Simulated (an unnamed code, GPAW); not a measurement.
## A script for WS₂ (GLLB-SC)

These are simulated results from GPAW 26.7.0, not measurements. The cell was built from a prototype and was relaxed with r2SCAN+rVV10 in plane waves (unnamed code). Not every such cell is a known phase. All runs are without spin polarisation.

The symmetry is R3m (No. 160, trigonal); conventional cell a = 3.172 Å, c = 18.712 Å, 18.11 Å³ an atom. Around W lie 6 S at 2.41 Å; around S lie 3 W at 2.41 Å.

GLLB-SC is a model potential. Its fundamental gap is the Kohn-Sham gap plus a derivative discontinuity, which the script evaluates at the band edges among the listed k points. Its total energy isn't variational and serves nothing here.

Input script:

```python
import json
from ase import Atoms
from gpaw import GPAW, PW, FermiDirac

atoms = Atoms(['W', 'S', 'S'],
              cell=[[1.58588669, 0.91561211, 6.2374696], [-1.58588669, 0.91561211, 6.2374696], [0.0, -1.83122422, 6.2374696]],
              scaled_positions=[[-1.1568e-05, -1.1568e-05, -1.1568e-05], [0.416798171, 0.416798171, 0.416798171], [0.249880064, 0.249880064, 0.249880064]],
              pbc=True)
calc = GPAW(mode=PW(400), xc='GLLBSC', kpts={'size': (6, 6, 6), 'gamma': True},
            occupations=FermiDirac(0.02), maxiter=100, legacy_gpaw=True, txt='gpaw.txt')
atoms.calc = calc
res = {'energy': atoms.get_potential_energy(force_consistent=True)}
res['electrons'] = calc.get_number_of_electrons()
res['k'] = calc.get_ibz_k_points().tolist()
res['levels'] = [calc.get_eigenvalues(kpt=i).tolist() for i in range(len(res['k']))]
points = [[0.0, 0.0, 0.0], [-0.5, -0.5, -0.5], [-0.5, -0.181032, -0.818968], [-0.181032, 0.181032, -0.5], [0.0, 0.0, -0.5], [0.0, 0.340516, -0.340516], [-0.340516, 0.0, -0.659484], [-0.5, 0.0, -0.5], [0.0, 0.174479, -0.177083], [-0.162929, 0.162929, -0.5]]
bands = calc.fixed_density(kpts=points, symmetry='off', nbands=round(res['electrons']) // 2 + 6, convergence={'bands': -2}, txt='bands.txt')
res['points'] = [bands.get_eigenvalues(kpt=i).tolist() for i in range(len(points))]
homo, lumo = bands.get_homo_lumo()
potential = calc.hamiltonian.xc.response.calculate_discontinuity_potential(homo, lumo)
res['discontinuity'] = bands.hamiltonian.xc.response.calculate_discontinuity(potential)
json.dump(res, open('results.json', 'w'))
print('free energy (eV):', round(res['energy'], 5))
```

Command: `python run.py`.

The log gpaw.txt, trimmed of paths, versions and times, then the last line on the terminal. An iter line gives the energy in eV and the logarithms of the changes of orbitals (plane waves alone) and density (c: converged):

```
___ ___ ___ _ _ _
 |   |   |_  | | | |

 | | | | | . | | | |

 |__ |  _|___|_____|  26.7.0
 |___|_|

Input parameters:
  kpts: {gamma: True,
         size: (6, 6, 6)}
  maxiter: 100
  mode: {ecut: 400.0,
         name: pw}
  occupations: {fixmagmom: False,
                name: fermi-dirac,
                width: 0.02}
  xc: GLLBSC

System changes: positions, numbers, cell, pbc, initial_charges, initial_magmoms

Initialize ...

species:
  W:
    name:    Tungsten
    Z:       74.0
    valence: 14
    core:    60
    charge:  0.0  # [|e|]
    compensation charges:
      type: gauss
      rc: 0.40  # [Å]
      lmax: 2
    cutoffs:
      filter: 2.36  # [Å]
      core: 2.96  # [Å]
    projectors
    | kind |    occ | energy [eV] | rcut [Å] |

    |------|--------|-------------|----------|

    |   5s |  2.000 |     -80.556 |    1.344 |

    |   6s |  2.000 |      -7.659 |    1.344 |

    |   5p |  6.000 |     -44.785 |    1.355 |

    |   6p |  0.000 |      -2.636 |    1.355 |

    |   5d |  4.000 |      -6.179 |    1.228 |

    |    d |        |      21.032 |    1.228 |

    Using partial waves for W as LCAO basis

  S:
    name:    Sulfur
    Z:       16.0
    valence: 6
    core:    10
    charge:  0.0  # [|e|]
    compensation charges:
      type: gauss
      rc: 0.24  # [Å]
      lmax: 2
    cutoffs:
      filter: 1.77  # [Å]
      core: 1.66  # [Å]
    projectors
    | kind |    occ | energy [eV] | rcut [Å] |

    |------|--------|-------------|----------|

    |   3s |  2.000 |     -20.260 |    0.974 |

    |   3p |  4.000 |     -10.120 |    0.979 |

    |    s |        |       6.952 |    0.974 |

    |    p |        |      17.091 |    0.979 |

    |    d |        |       0.000 |    0.900 |

    Using partial waves for S as LCAO basis

Reference energy: -460324.163258  # eV

Spin-paired calculation

Convergence criteria:
 Maximum [total energy] change in last 3 cyles: 0.0005 eV / valence electron
 Maximum integral of absolute [dens]ity change: 0.0001 electrons / valence electron
 Maximum integral of absolute [eigenst]ate change: 4e-08 eV^2 / valence electron
 Maximum number of scf [iter]ations: 100
 (Square brackets indicate name in SCF output, whereas a 'c' in
 the SCF output indicates the quantity has converged.)

Symmetries present (total): 2

  ( 1  0  0)  ( 0  1  0)
  ( 0  1  0)  ( 1  0  0)
  ( 0  0  1)  ( 0  0  1)

216 k-points: 6 x 6 x 6 Monkhorst-Pack grid + [1/12,1/12,1/12]
68 k-points in the irreducible part of the Brillouin zone
       k-points in crystal coordinates                weights
   0:     0.00000000    0.00000000    0.00000000          1/216
   1:     0.00000000    0.00000000    0.16666667          2/216
   2:     0.00000000    0.00000000    0.33333333          2/216
   3:     0.00000000    0.00000000    0.50000000          1/216
   4:     0.16666667   -0.16666667    0.00000000          2/216
   5:     0.16666667   -0.16666667    0.16666667          4/216
   6:     0.16666667   -0.16666667    0.33333333          4/216
   7:     0.16666667   -0.16666667    0.50000000          2/216
   8:     0.16666667    0.00000000   -0.33333333          4/216
   9:     0.16666667    0.00000000   -0.16666667          4/216
          ...
  67:     0.50000000    0.50000000    0.50000000          1/216

Wave functions: Plane wave expansion
  Cutoff energy: 400.000 eV
  Number of coefficients (min, max): 969, 1000
  Pulay-stress correction: 0.000000 eV/Ang^3 (de/decut=0.000000)
  Using FFTW library
  ScaLapack parameters: grid=1x1, blocksize=None
  Wavefunction extrapolation:
    Improved wavefunction reuse through dual PAW basis

Occupation numbers: Fermi-Dirac:
  width: 0.0200  # eV

Eigensolver
   Davidson(niter=2)

Densities:
  Coarse grid: 30*30*30 grid
  Fine grid: 60*60*60 grid
  Total Charge: 0.000000

Density mixing:
  Method: separate
  Backend: msr1
  Linear mixing parameter: 0.05
  old densities: 10
  Width of damping distribution: 1.1
  Damping of long wavelength oscillations: 20

Hamiltonian:
  XC and Coulomb potentials evaluated on a 60*60*60 grid
  Using the GLLBSC Exchange-Correlation functional
  External potential:
    NoExternalPotential

XC parameters: GLLBSC functional being used consists of
  -----------------------------------------------------------------------
  | Weight | Module     | Description                                   |

  -----------------------------------------------------------------------
  |  1.000 | SCREENING  | GGA_X_PBE_SOL with 2 nearest neighbor stencil |

  |  1.000 | RESPONSE   | eps=0.0500 eV                                 |

  |  1.000 | XC         | GGA_C_PBE_SOL with 2 nearest neighbor stencil |

  -----------------------------------------------------------------------

Total number of cores used: 1

Number of atoms: 3
Number of atomic orbitals: 21
Number of bands in calculation: 20
Number of valence electrons: 26
Bands to converge: occupied

... initialized

Initializing position-dependent things.

Density initialized from atomic densities
Creating initial wave functions:
  20 bands from LCAO basis set
Positions:
   0 W      0.000000   -0.000000   -0.000216    ( 0.0000,  0.0000,  0.0000)
   1 S      0.000000   -0.000000    7.799298    ( 0.0000,  0.0000,  0.0000)
   2 S      0.000000    0.000000    4.675858    ( 0.0000,  0.0000,  0.0000)

Unit cell:
           periodic     x           y           z      points  spacing
  1. axis:    yes    1.585887    0.915612    6.237470    30     0.0906
  2. axis:    yes   -1.585887    0.915612    6.237470    30     0.0906
  3. axis:    yes    0.000000   -1.831224    6.237470    30     0.0906

  Lengths:   6.500724   6.500724   6.500724
  Angles:   28.240220  28.240220  28.240220

Effective grid spacing dv^(1/3) = 0.1263

iter:   1   -25.411574
iter:   2   -25.249935   -0.79  -1.19
iter:   3   -24.753800   -1.87  -1.20
iter:   4   -24.130060   -1.77  -1.40
iter:   5   -24.154185   -2.95  -1.51
iter:   6   -24.032165   -1.88  -1.62
iter:   7   -23.945892   -2.60  -1.77
iter:   8   -23.952556   -4.09  -2.34
iter:   9   -23.957008c  -3.93  -2.42
iter:  10   -23.958841c  -4.57  -2.90
iter:  11   -23.959865c  -5.49  -3.43
iter:  12   -23.961739c  -5.64  -3.56
iter:  13   -23.961829c  -6.95  -4.19c
iter:  14   -23.961940c  -7.98c -4.43c

Converged after 14 iterations.

Energy contributions relative to reference atoms: (reference = -460324.163258)

Kinetic:        +56.678109
Potential:      -57.115318
External:        +0.000000
XC:             -23.902543
Entropy (-ST):   -0.000000
Local:           +0.377812
SIC:             +0.000000
--------------------------
Free energy:    -23.961940
Extrapolated:   -23.961940

GLLBSC response reference energy: 7.71194 eV (from HOMO)

Showing only first 2 kpts
 Kpt  Band  Eigenvalues  Occupancy
  0    11      6.08910    2.00000
  0    12      6.63013    2.00000
  0    13     10.05485    0.00000
  0    14     10.05485    0.00000

  1    11      6.14312    2.00000
  1    12      6.56162    2.00000
  1    13      9.39095    0.00000
  1    14      9.97305    0.00000

Fermi level: 8.41955

Gap: 1.213 eV
Transition (v -> c):
  (s=0, k=67, n=12, [0.50, 0.50, 0.50]) -> (s=0, k=4, n=13, [0.17, -0.17, 0.00])
Direct/indirect transitions are different
Direct gap: 1.820 eV
Transition at: (s=0, k=7, n=12, [0.17, -0.17, 0.50])

free energy (eV): -23.96194
```

The gap in the log is over the mesh alone; results.json adds the listed points. GLLB-SC gives a gap of 1.63 eV (1.204 eV Kohn-Sham over the listed points plus 0.431 eV discontinuity). On the same cell, plane-wave PBE (unnamed code, 10×10×10 k points and the special points) gives a gap of 1.07 eV and r2SCAN a gap of 1.18 eV; on shared hosts these took about 11 and 22 core-seconds on the 3-atom cell. Spin-orbit coupling, left out in all these runs, can cut or reorder the gap by tenths of an eV, up to about 1 eV with Pb or Bi.

Spin-orbit coupling is left out, which matters wherever the heavy atoms make up the band edges.
